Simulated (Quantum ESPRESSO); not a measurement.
# Complex bands of CaO (rock salt type) under compression and tension, part 3 of 4

Wanted: energy, gap and decay constants of CaO (rock salt type) over a range of lattice constants.

Quantum ESPRESSO 7.5; plane-wave DFT, PBE, GBRV ultrasoft pseudopotentials.

So far: The starting structure; Ground state, a = 4.55 Å; Complex band structure, a = 4.55 Å; Ground state, a = 4.622 Å.

## 5. Complex band structure, a = 4.622 Å

Level of this step: complex band structure by pwcond; plane-wave DFT, PBE, GBRV ultrasoft pseudopotentials (Quantum ESPRESSO).

Input file a1.cbs.in:

```
&inputcond
  outdir = './out'
  prefixl = 'a1.scf'
  band_file = 'a1.cbs'
  ikind = 0
  ewind = 4.0
  epsproj = 1e-05
  nz1 = 7
  energy0 = 6.0
  denergy = -0.15
/
3
  0.00000000 0.00000000 1.00000000
  0.50000000 0.00000000 1.00000000
  0.50000000 0.50000000 1.00000000
48
```

On the command line:

```bash
OMP_NUM_THREADS=1 mpirun -n 4 pwcond.x -in a1.cbs.in > a1.cbs.out
```

Output:

```text
[banner, memory and clock lines left out]
Program PWCOND v.7.5 starts
[citation notice left out]

[...]
./out/a1.scf.save/

     IMPORTANT: XC functional enforced from input :
     Exchange-correlation= PBE
                           (   1   4   3   4   0   0   0)
     Any further DFT definition will be discarded
     Please, verify this is what you really want

     Check: negative core charge=   -0.000003
     Reading collected, re-writing distributed wavefunctions

===== INPUT FILE containing the left lead =====

     GEOMETRY:

[...]
0.2413411   0.0000000  -0.9000000
   0.3961505   0.0000000  -0.9000000
   0.3961505   0.0000000  -0.9000000

---  E-Ef =   -1.0500000  k =    0.5000000   0.5000000
---  ie =         48  ik =          3
 Nchannels of the left tip =            4
 Right moving states:
   k1(2pi/a)   k2(2pi/a)   E-Ef (eV)
  -0.2839330   0.0000000  -1.0500000
  -0.2841017  -0.0000000  -1.0500000
   0.4849940   0.0000000  -1.0500000
   0.4849940   0.0000000  -1.0500000
 Left moving states:
   k1(2pi/a)   k2(2pi/a)   E-Ef (eV)
   0.2839330   0.0000000  -1.0500000
   0.2841018  -0.0000000  -1.0500000
  -0.4849939  -0.0000000  -1.0500000
  -0.4849939  -0.0000000  -1.0500000

[...]
```

Run time: 40 s. Hardware: 4 MPI ranks of Arm Neoverse V1, shared host; peak memory 0.21 GiB; 2.7 min of CPU time.

Numbers from this step:

```
peak of the smallest κ at the zone centre : 0.33 Å⁻¹
energy of the peak at the zone centre     : 2.85 eV
peak of the smallest κ at (1/2, 1/2)      : 0.383 Å⁻¹
```

## 6. Ground state, a = 4.695 Å

Input file a2.scf.in:

```
&control
  prefix = 'a2.scf'
  outdir = './out'
  pseudo_dir = './pseudo'
  calculation = 'scf'
  tprnfor = .true.
/
&system
  ibrav = 0
  nat = 4
  ntyp = 2
  ecutwfc = 40
  ecutrho = 200
  occupations = 'fixed'
  nbnd = 20
/
&electrons
  conv_thr = 1e-09
  mixing_beta = 0.6
  electron_maxstep = 120
/
ATOMIC_SPECIES
  Ca  40.0780  ca_pbe_v1.uspp.F.UPF
  O   15.9990  o_pbe_v1.2.uspp.F.UPF
CELL_PARAMETERS angstrom
  3.31986633767084 0.00000000000000 0.00000000000000
  0.00000000000000 3.31986633767084 0.00000000000000
  0.00000000000000 0.00000000000000 4.69500000000000
ATOMIC_POSITIONS crystal
  Ca  0.000000000000 0.000000000000 0.000000000000
  O   0.500000000000 0.500000000000 0.000000000000
  Ca  0.500000000000 0.500000000000 0.500000000000
  O   0.000000000000 0.000000000000 0.500000000000
K_POINTS automatic
  8 8 6 0 0 0
```

On the command line:

```bash
OMP_NUM_THREADS=1 mpirun -n 4 pw.x -nk 4 -in a2.scf.in > a2.scf.out
```

Output:

```text
[banner, memory and clock lines left out]
Program PWSCF v.7.5 starts
[...]
Message from routine setup:
[...]
number of electrons       =        32.00
     number of Kohn-Sham states=           20
     kinetic-energy cutoff     =      40.0000  Ry
     charge density cutoff     =     200.0000  Ry
[...]
number of k points=    60
[...]
Dense  grid:    16699 G-vectors     FFT dimensions: (  30,  30,  40)
[...]
Starting wfcs are   28 randomized atomic wfcs
[...]
estimated scf accuracy    <       0.97380082 Ry
[...]
estimated scf accuracy    <       1.35599934 Ry
[...]
estimated scf accuracy    <       0.00843331 Ry
[...]
estimated scf accuracy    <       0.00857480 Ry
[...]
estimated scf accuracy    <       0.00010454 Ry
[...]
estimated scf accuracy    <       0.00049568 Ry
[...]
estimated scf accuracy    <       0.00002777 Ry
[...]
estimated scf accuracy    <       0.00000325 Ry
[...]
estimated scf accuracy    <       0.00000280 Ry
[...]
estimated scf accuracy    <       0.00000008 Ry
[...]
estimated scf accuracy    <       0.00000002 Ry
[...]
estimated scf accuracy    <          1.2E-09 Ry
[...]
estimated scf accuracy    <          2.3E-09 Ry
[...]
highest occupied, lowest unoccupied level (ev):     8.5947   12.2268
!    total energy              =    -215.01652379 Ry
     estimated scf accuracy    <          3.5E-12 Ry
[...]
one-electron contribution =     -46.12092556 Ry
     hartree contribution      =      40.10114665 Ry
     xc contribution           =     -38.95915917 Ry
     ewald contribution        =    -170.03758571 Ry
     convergence has been achieved in  14 iterations
[...]
Total force =     0.000000     Total SCF correction =     0.000000
[...]
```

The job ended after 9.8 s (4 MPI ranks; peak memory 0.28 GiB; 39 s of CPU time).

This step gave:

| Quantity | Value |
| --- | --- |
| free energy | -2925.4488 eV |
| valence top, on the run's zero | 8.595 eV |
| conduction bottom, on the run's zero | 12.23 eV |
| gap by band count | 3.632 eV |

The run needed 14 iterations to bring the estimated error under 1e-09 Ry.

## 7. Complex bands with pwcond.x, a = 4.695 Å

a2.cbs.in is the input of step 5 with these lines changed:

```diff
@@ -2,4 +2,4 @@
   outdir = './out'
-  prefixl = 'a1.scf'
-  band_file = 'a1.cbs'
+  prefixl = 'a2.scf'
+  band_file = 'a2.cbs'
   ikind = 0
```

On the command line:

```bash
OMP_NUM_THREADS=1 mpirun -n 4 pwcond.x -in a2.cbs.in > a2.cbs.out
```

Output:

```text
[banner, memory and clock lines left out]
Program PWCOND v.7.5 starts
[citation notice left out]

[...]
./out/a2.scf.save/

     IMPORTANT: XC functional enforced from input :
     Exchange-correlation= PBE
                           (   1   4   3   4   0   0   0)
     Any further DFT definition will be discarded
     Please, verify this is what you really want

     Check: negative core charge=   -0.000003
     Reading collected, re-writing distributed wavefunctions

===== INPUT FILE containing the left lead =====

     GEOMETRY:

[...]
0.2504323  -0.0000000  -0.9000000
   0.3904277   0.0000000  -0.9000000
   0.3904277   0.0000000  -0.9000000

---  E-Ef =   -1.0500000  k =    0.5000000   0.5000000
---  ie =         48  ik =          3
 Nchannels of the left tip =            4
 Right moving states:
   k1(2pi/a)   k2(2pi/a)   E-Ef (eV)
  -0.2979817   0.0000000  -1.0500000
  -0.2981062  -0.0000000  -1.0500000
   0.4992312  -0.0000000  -1.0500000
   0.4992312  -0.0000000  -1.0500000
 Left moving states:
   k1(2pi/a)   k2(2pi/a)   E-Ef (eV)
   0.2979817   0.0000000  -1.0500000
   0.2981062  -0.0000000  -1.0500000
  -0.4992311  -0.0000000  -1.0500000
  -0.4992311  -0.0000000  -1.0500000

[...]
```

Run time: 41 s. Hardware: 4 MPI ranks; peak memory 0.21 GiB; 2.8 min of CPU time.

This step gave:

```
peak of the smallest κ at the zone centre : 0.323 Å⁻¹
energy of the peak at the zone centre     : 2.7 eV
peak of the smallest κ at (1/2, 1/2)      : 0.391 Å⁻¹
```

## 8. SCF with pw.x, a = 4.767 Å

a3.scf.in is the input of step 6 with these lines changed:

```diff
@@ -1,3 +1,3 @@
 &control
-  prefix = 'a2.scf'
+  prefix = 'a3.scf'
   outdir = './out'
@@ -25,5 +25,5 @@
 CELL_PARAMETERS angstrom
-  3.31986633767084 0.00000000000000 0.00000000000000
-  0.00000000000000 3.31986633767084 0.00000000000000
-  0.00000000000000 0.00000000000000 4.69500000000000
+  3.37077802591627 0.00000000000000 0.00000000000000
+  0.00000000000000 3.37077802591627 0.00000000000000
+  0.00000000000000 0.00000000000000 4.76700000000000
 ATOMIC_POSITIONS crystal
```

On the command line:

```bash
OMP_NUM_THREADS=1 mpirun -n 4 pw.x -nk 4 -in a3.scf.in > a3.scf.out
```

Output:

```text
[banner, memory and clock lines left out]
Program PWSCF v.7.5 starts
[...]
Message from routine setup:
[...]
number of electrons       =        32.00
     number of Kohn-Sham states=           20
     kinetic-energy cutoff     =      40.0000  Ry
     charge density cutoff     =     200.0000  Ry
[...]
number of k points=    60
[...]
Dense  grid:    17545 G-vectors     FFT dimensions: (  30,  30,  45)
[...]
Starting wfcs are   28 randomized atomic wfcs
[...]
estimated scf accuracy    <       0.98595902 Ry
[...]
estimated scf accuracy    <       1.48532198 Ry
[...]
estimated scf accuracy    <       0.00935845 Ry
[...]
estimated scf accuracy    <       0.00711215 Ry
[...]
estimated scf accuracy    <       0.00009352 Ry
[...]
estimated scf accuracy    <       0.00026321 Ry
[...]
estimated scf accuracy    <       0.00001769 Ry
[...]
estimated scf accuracy    <       0.00000741 Ry
[...]
estimated scf accuracy    <       0.00000440 Ry
[...]
estimated scf accuracy    <       0.00000094 Ry
[...]
estimated scf accuracy    <          2.4E-09 Ry
[...]
estimated scf accuracy    <          2.5E-09 Ry
[...]
estimated scf accuracy    <       0.00000005 Ry
[...]
estimated scf accuracy    <       0.00000003 Ry
[...]
estimated scf accuracy    <          9.0E-09 Ry
[...]
estimated scf accuracy    <          5.5E-09 Ry
[...]
highest occupied, lowest unoccupied level (ev):     8.0598   11.7141
!    total energy              =    -215.02509013 Ry
     estimated scf accuracy    <          7.1E-12 Ry
[...]
one-electron contribution =     -49.92212306 Ry
     hartree contribution      =      41.22478016 Ry
     xc contribution           =     -38.85838182 Ry
     ewald contribution        =    -167.46936541 Ry
     convergence has been achieved in  17 iterations
[...]
Total force =     0.000000     Total SCF correction =     0.000000
[...]
```

Elapsed: 12 s, on 4 MPI ranks; peak memory 0.28 GiB; 50 s of CPU time.

This step gave:

- free energy: -2925.5654 eV
- valence top, on the run's zero: 8.060 eV
- conduction bottom, on the run's zero: 11.71 eV
- gap by band count: 3.654 eV

## 9. Complex bands with pwcond.x, a = 4.767 Å

a3.cbs.in is the input of step 7 with these lines changed:

```diff
@@ -2,4 +2,4 @@
   outdir = './out'
-  prefixl = 'a2.scf'
-  band_file = 'a2.cbs'
+  prefixl = 'a3.scf'
+  band_file = 'a3.cbs'
   ikind = 0
```

On the command line:

```bash
OMP_NUM_THREADS=1 mpirun -n 4 pwcond.x -in a3.cbs.in > a3.cbs.out
```

Output:

```text
[banner, memory and clock lines left out]
Program PWCOND v.7.5 starts
[citation notice left out]

[...]
./out/a3.scf.save/

     IMPORTANT: XC functional enforced from input :
     Exchange-correlation= PBE
                           (   1   4   3   4   0   0   0)
     Any further DFT definition will be discarded
     Please, verify this is what you really want

     Check: negative core charge=   -0.000003
     Reading collected, re-writing distributed wavefunctions

===== INPUT FILE containing the left lead =====

     GEOMETRY:

[...]
0.2616394   0.0000000  -0.9000000
   0.3883880   0.0000000  -0.9000000
   0.3883880   0.0000000  -0.9000000

---  E-Ef =   -1.0500000  k =    0.5000000   0.5000000
---  ie =         48  ik =          3
 Nchannels of the left tip =            4
 Right moving states:
   k1(2pi/a)   k2(2pi/a)   E-Ef (eV)
  -0.3148863   0.0000000  -1.0500000
  -0.3151609  -0.0000000  -1.0500000
  -0.4947877   0.0000000  -1.0500000
  -0.4947877   0.0000000  -1.0500000
 Left moving states:
   k1(2pi/a)   k2(2pi/a)   E-Ef (eV)
   0.3148863   0.0000000  -1.0500000
   0.3151609  -0.0000000  -1.0500000
   0.4947871  -0.0000000  -1.0500000
   0.4947871  -0.0000000  -1.0500000

[...]
```

Run time: 47 s. Hardware: 4 MPI ranks; peak memory 0.22 GiB.

This step gave:

```
peak of the smallest κ at the zone centre : 0.314 Å⁻¹
energy of the peak at the zone centre     : 2.4 eV
peak of the smallest κ at (1/2, 1/2)      : 0.398 Å⁻¹
```

## 10. SCF with pw.x, a = 4.84 Å

a4.scf.in is the input of step 8 with these lines changed:

```diff
@@ -1,3 +1,3 @@
 &control
-  prefix = 'a3.scf'
+  prefix = 'a4.scf'
   outdir = './out'
@@ -25,5 +25,5 @@
 CELL_PARAMETERS angstrom
-  3.37077802591627 0.00000000000000 0.00000000000000
-  0.00000000000000 3.37077802591627 0.00000000000000
-  0.00000000000000 0.00000000000000 4.76700000000000
+  3.42239682094289 0.00000000000000 0.00000000000000
+  0.00000000000000 3.42239682094289 0.00000000000000
+  0.00000000000000 0.00000000000000 4.84000000000000
 ATOMIC_POSITIONS crystal
```

On the command line:

```bash
OMP_NUM_THREADS=1 mpirun -n 4 pw.x -nk 4 -in a4.scf.in > a4.scf.out
```

Output:

```text
[banner, memory and clock lines left out]
Program PWSCF v.7.5 starts
[...]
Message from routine setup:
[...]
number of electrons       =        32.00
     number of Kohn-Sham states=           20
     kinetic-energy cutoff     =      40.0000  Ry
     charge density cutoff     =     200.0000  Ry
[...]
number of k points=    60
[...]
Dense  grid:    18249 G-vectors     FFT dimensions: (  30,  30,  45)
[...]
Starting wfcs are   28 randomized atomic wfcs
[...]
estimated scf accuracy    <       1.00264055 Ry
[...]
estimated scf accuracy    <       1.64002127 Ry
[...]
estimated scf accuracy    <       0.01028490 Ry
[...]
estimated scf accuracy    <       0.00741164 Ry
[...]
estimated scf accuracy    <       0.00009278 Ry
[...]
estimated scf accuracy    <       0.00021031 Ry
[...]
estimated scf accuracy    <       0.00007215 Ry
[...]
estimated scf accuracy    <       0.00000952 Ry
[...]
estimated scf accuracy    <       0.00000049 Ry
[...]
estimated scf accuracy    <       0.00000026 Ry
[...]
estimated scf accuracy    <          2.9E-09 Ry
[...]
estimated scf accuracy    <          5.7E-09 Ry
[...]
highest occupied, lowest unoccupied level (ev):     7.5516   11.2173
!    total energy              =    -215.02739495 Ry
     estimated scf accuracy    <          6.1E-11 Ry
[...]
one-electron contribution =     -53.67667501 Ry
     hartree contribution      =      42.35559968 Ry
     xc contribution           =     -38.76283514 Ry
     ewald contribution        =    -164.94348449 Ry
     convergence has been achieved in  13 iterations
[...]
Total force =     0.000000     Total SCF correction =     0.000000
[...]
```

Elapsed: 12 s, on 4 MPI ranks; peak memory 0.29 GiB.

Read from the output:

```
free energy                          : -2925.5967 eV
valence top, on the run's zero       : 7.552 eV
conduction bottom, on the run's zero : 11.22 eV
gap by band count                    : 3.666 eV
```

## 11. Complex band structure, a = 4.84 Å

a4.cbs.in is the input of step 9 with these lines changed:

```diff
@@ -2,4 +2,4 @@
   outdir = './out'
-  prefixl = 'a3.scf'
-  band_file = 'a3.cbs'
+  prefixl = 'a4.scf'
+  band_file = 'a4.cbs'
   ikind = 0
```

On the command line:

```bash
OMP_NUM_THREADS=1 mpirun -n 4 pwcond.x -in a4.cbs.in > a4.cbs.out
```

Output:

```text
[banner, memory and clock lines left out]
Program PWCOND v.7.5 starts
[citation notice left out]

[...]
./out/a4.scf.save/

     IMPORTANT: XC functional enforced from input :
     Exchange-correlation= PBE
                           (   1   4   3   4   0   0   0)
     Any further DFT definition will be discarded
     Please, verify this is what you really want

     Check: negative core charge=   -0.000003
     Reading collected, re-writing distributed wavefunctions

===== INPUT FILE containing the left lead =====

     GEOMETRY:

[...]
0.2747651   0.0000000  -0.9000000
   0.3912479   0.0000000  -0.9000000
   0.3912479   0.0000000  -0.9000000

---  E-Ef =   -1.0500000  k =    0.5000000   0.5000000
---  ie =         48  ik =          3
 Nchannels of the left tip =            4
 Right moving states:
   k1(2pi/a)   k2(2pi/a)   E-Ef (eV)
  -0.3356620  -0.0000000  -1.0500000
  -0.3357461  -0.0000000  -1.0500000
  -0.4964607  -0.0000000  -1.0500000
  -0.4964607  -0.0000000  -1.0500000
 Left moving states:
   k1(2pi/a)   k2(2pi/a)   E-Ef (eV)
   0.3356620   0.0000000  -1.0500000
   0.3357461  -0.0000000  -1.0500000
   0.4964608   0.0000000  -1.0500000
   0.4964608   0.0000000  -1.0500000

[...]
```

Wall time 47 s (4 MPI ranks); peak memory 0.22 GiB.

This step gave:

| Item | Value |
| --- | --- |
| peak of the smallest κ at the zone centre | 0.305 Å⁻¹ |
| energy of the peak at the zone centre | 2.25 eV |
| peak of the smallest κ at (1/2, 1/2) | 0.405 Å⁻¹ |

K across = (0, 0) in the cell's reciprocal vectors; values within 0.0025 1/Å of each other count once, columns are sorted by size at each energy, a dash where no further value was kept. Im kz of the slowest decaying states against energy, zero at the highest filled level of the SCF mesh:

```tsv
energy (eV)	decay 1 (Å⁻¹)	decay 2 (Å⁻¹)	decay 3 (Å⁻¹)
-1.05	0.257	0.798	1.24
-0.90	0.309	0.746	1.22
-0.60	0.38	0.594	1.18
-0.45	0.406	0.44	1.16
-0.30	0.428	0.565	1.14
-0.15	0.447	0.708	1.12
0.00	0.013	0.464	0.781
0.15	0.116	0.306	0.479
0.30	0.159	0.402	0.492
0.45	0.189	0.462	0.504
0.60	0.213	0.504	0.515
0.90	0.247	0.533	0.559
1.05	0.26	0.541	0.577
1.20	0.271	0.548	0.591
1.50	0.287	0.56	0.61
1.65	0.293	0.565	0.616
1.80	0.298	0.57	0.62
1.95	0.301	0.574	0.622
2.25	0.305	0.581	0.623
2.40	0.305	0.584	0.621
2.55	0.304	0.586	0.618
2.70	0.301	0.587	0.614
3.00	0.293	0.491	0.592
3.15	0.287	0.433	0.593
3.30	0.28	0.366	0.589
3.45	0.271	0.282	0.58
3.75	0.246	0.56	0.594
3.90	0.229	0.548	0.593
4.05	0.208	0.536	0.592
4.35	0.145	0.507	0.59
4.50	0.088	0.491	0.588
4.65	0.473	0.585	0.718
4.80	0.454	0.583	0.689
5.10	0.41	0.577	0.631
5.25	0.384	0.574	0.603
5.40	0.356	0.57	0.574
5.55	0.323	0.546	0.565
5.85	0.24	0.492	0.556
6.00	0.181	0.465	0.55
```

## 12. SCF with pw.x, a = 4.913 Å

a5.scf.in is the input of step 10 with these lines changed:

```diff
@@ -1,3 +1,3 @@
 &control
-  prefix = 'a4.scf'
+  prefix = 'a5.scf'
   outdir = './out'
@@ -25,5 +25,5 @@
 CELL_PARAMETERS angstrom
-  3.42239682094289 0.00000000000000 0.00000000000000
-  0.00000000000000 3.42239682094289 0.00000000000000
-  0.00000000000000 0.00000000000000 4.84000000000000
+  3.47401561596951 0.00000000000000 0.00000000000000
+  0.00000000000000 3.47401561596951 0.00000000000000
+  0.00000000000000 0.00000000000000 4.91300000000000
 ATOMIC_POSITIONS crystal
```

On the command line:

```bash
OMP_NUM_THREADS=1 mpirun -n 4 pw.x -nk 4 -in a5.scf.in > a5.scf.out
```

Output:

```text
[banner, memory and clock lines left out]
Program PWSCF v.7.5 starts
[...]
Message from routine setup:
[...]
number of electrons       =        32.00
     number of Kohn-Sham states=           20
     kinetic-energy cutoff     =      40.0000  Ry
     charge density cutoff     =     200.0000  Ry
[...]
number of k points=    60
[...]
Dense  grid:    19105 G-vectors     FFT dimensions: (  30,  30,  45)
[...]
Starting wfcs are   28 randomized atomic wfcs
[...]
estimated scf accuracy    <       1.02343519 Ry
[...]
estimated scf accuracy    <       1.81546101 Ry
[...]
estimated scf accuracy    <       0.01181502 Ry
[...]
estimated scf accuracy    <       0.00690100 Ry
[...]
estimated scf accuracy    <       0.00006258 Ry
[...]
estimated scf accuracy    <       0.00007747 Ry
[...]
estimated scf accuracy    <       0.00003263 Ry
[...]
estimated scf accuracy    <       0.00000209 Ry
[...]
estimated scf accuracy    <       0.00000697 Ry
[...]
estimated scf accuracy    <       0.00000088 Ry
[...]
estimated scf accuracy    <       0.00000007 Ry
[...]
estimated scf accuracy    <       0.00000006 Ry
[...]
estimated scf accuracy    <          2.2E-09 Ry
[...]
highest occupied, lowest unoccupied level (ev):     7.0749   10.7421
!    total energy              =    -215.02417317 Ry
     estimated scf accuracy    <          7.5E-10 Ry
[...]
one-electron contribution =     -57.33527551 Ry
     hartree contribution      =      43.47718459 Ry
     xc contribution           =     -38.67341690 Ry
     ewald contribution        =    -162.49266536 Ry
     convergence has been achieved in  14 iterations
[...]
Total force =     0.000000     Total SCF correction =     0.000000
[...]
```

Wall time 13 s (4 MPI ranks); peak memory 0.29 GiB; 53 s of CPU time.

This step gave:

```
free energy                          : -2925.5529 eV
valence top, on the run's zero       : 7.075 eV
conduction bottom, on the run's zero : 10.74 eV
gap by band count                    : 3.667 eV
```

## 13. Complex band structure, a = 4.913 Å

a5.cbs.in is the input of step 11 with these lines changed:

```diff
@@ -2,4 +2,4 @@
   outdir = './out'
-  prefixl = 'a4.scf'
-  band_file = 'a4.cbs'
+  prefixl = 'a5.scf'
+  band_file = 'a5.cbs'
   ikind = 0
```

On the command line:

```bash
OMP_NUM_THREADS=1 mpirun -n 4 pwcond.x -in a5.cbs.in > a5.cbs.out
```

Output:

```text
[banner, memory and clock lines left out]
Program PWCOND v.7.5 starts
[citation notice left out]

[...]
./out/a5.scf.save/

     IMPORTANT: XC functional enforced from input :
     Exchange-correlation= PBE
                           (   1   4   3   4   0   0   0)
     Any further DFT definition will be discarded
     Please, verify this is what you really want

     Check: negative core charge=   -0.000003
     Reading collected, re-writing distributed wavefunctions

===== INPUT FILE containing the left lead =====

     GEOMETRY:

[...]
0.2901200  -0.0000000  -0.9000000
   0.3967170   0.0000000  -0.9000000
   0.3967170   0.0000000  -0.9000000

---  E-Ef =   -1.0500000  k =    0.5000000   0.5000000
---  ie =         48  ik =          3
 Nchannels of the left tip =            4
 Right moving states:
   k1(2pi/a)   k2(2pi/a)   E-Ef (eV)
  -0.3611981   0.0000000  -1.0500000
  -0.3612282  -0.0000000  -1.0500000
   0.4977938  -0.0000000  -1.0500000
   0.4977938  -0.0000000  -1.0500000
 Left moving states:
   k1(2pi/a)   k2(2pi/a)   E-Ef (eV)
   0.3611982  -0.0000000  -1.0500000
   0.3612282  -0.0000000  -1.0500000
  -0.4977937   0.0000000  -1.0500000
  -0.4977937   0.0000000  -1.0500000

[...]
```

The job ended after 52 s (4 MPI ranks; peak memory 0.22 GiB).

This step gave:

| Property | Result |
| --- | --- |
| peak of the smallest κ at the zone centre | 0.295 Å⁻¹ |
| energy of the peak at the zone centre | 2.1 eV |
| peak of the smallest κ at (1/2, 1/2) | 0.41 Å⁻¹ |

(Continued in part 4 of 4.)

[Logs are printed without paths, hosts, clocks, repeated set-up lines and the standing remarks that a program may print on its own settings, such as how far it seeks lower states.]

[Hosts, paths, dates, database ids (printed as entryN), source tags and the programs' standing remarks are cut or masked in the printed files.]

[Maps of the electrostatic potential energy from the unnamed code leave out the sawtooth potential of an applied field or a dipole correction, so their vacuum need not be flat; planar profiles and work functions include it.]
